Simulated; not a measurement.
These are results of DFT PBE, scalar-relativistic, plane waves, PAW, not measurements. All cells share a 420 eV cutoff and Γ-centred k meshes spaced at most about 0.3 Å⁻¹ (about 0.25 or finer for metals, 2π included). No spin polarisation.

Temperature and zero-point effects are left out.

Two forms of SiPbS3 were relaxed alike.

A.

```xyz
5
Lattice="3.6262 2.0936 4.5788 -3.6262 2.0936 4.5788 0.0000 -4.1872 4.5788" Properties=species:S:1:pos:R:3 pbc="T T T"
Si    0.0000    0.0000    2.9677
Pb    0.0000    0.0000    6.1579
S     1.8762    1.0832    7.9174
S    -1.8762    1.0832    7.9174
S     0.0000   -2.1664    7.9174
```

B.

```xyz
5
Lattice="4.6514 0.0000 0.0000 0.0000 4.6514 0.0000 0.0000 0.0000 4.6514" Properties=species:S:1:pos:R:3 pbc="T T T"
Si    0.0000    0.0000    0.0000
Pb    2.3257    2.3257    2.3257
S     0.0000    0.0000    2.3257
S     2.3257    0.0000    0.0000
S     0.0000    2.3257    0.0000
```

**Question.** Which is lower in energy, and by how much?

**Answer.** A is lower, by 100 meV/atom. A has space group R3m (No. 160), 41.7 Å³/atom and a gap of 0.89 eV on its mesh; B has the cubic perovskite type, space group Pm-3m (No. 221), 20.1 Å³/atom and no gap. Counting S atoms around Pb and Si (those within 1.25 times the shortest such distance or 1.15 times the sum of covalent radii, 1.27 where that leaves under three; a plus sign parts nearer from farther groups; the shortest distance is added where it exceeds 1.18 times the sum of covalent radii), A has Si 3, Pb 3+3 and B has Si 6, Pb 12 from 3.3 Å. The lower one is the more open, so pressure narrows the difference. In A, Si has 3 S at 2.05 Å and 1 Pb at 3.19 Å; Pb is surrounded by 3 S at 2.79 Å, 1 Si at 3.19 Å and 3 S at 3.47 Å; S has 1 Si at 2.05 Å, 1 Pb at 2.79 Å and 1 Pb at 3.47 Å. In B, Si has 6 S at 2.33 Å; around Pb lie 12 S at 3.29 Å; around S lie 2 Si at 2.33 Å, 4 Pb at 3.29 Å and 8 S at 3.29 Å. Both come from invented guesses. The lowest form computed isn't among them: it has space group Pm (No. 6), 27.3 Å³/atom and lies 273 meV/atom below the best shown.

Spin–orbit coupling, which can matter for Pb, is left out. Kohn–Sham gaps at this level usually fall short of measured ones. The missing spin–orbit coupling can work the other way here. The zero gap of Pm-3m may come from the functional, which often closes small gaps. Cells relaxed within their symmetry can be saddle points. Some structure types and database cells were kept out of the candidates from the start, so a known form may be missing.
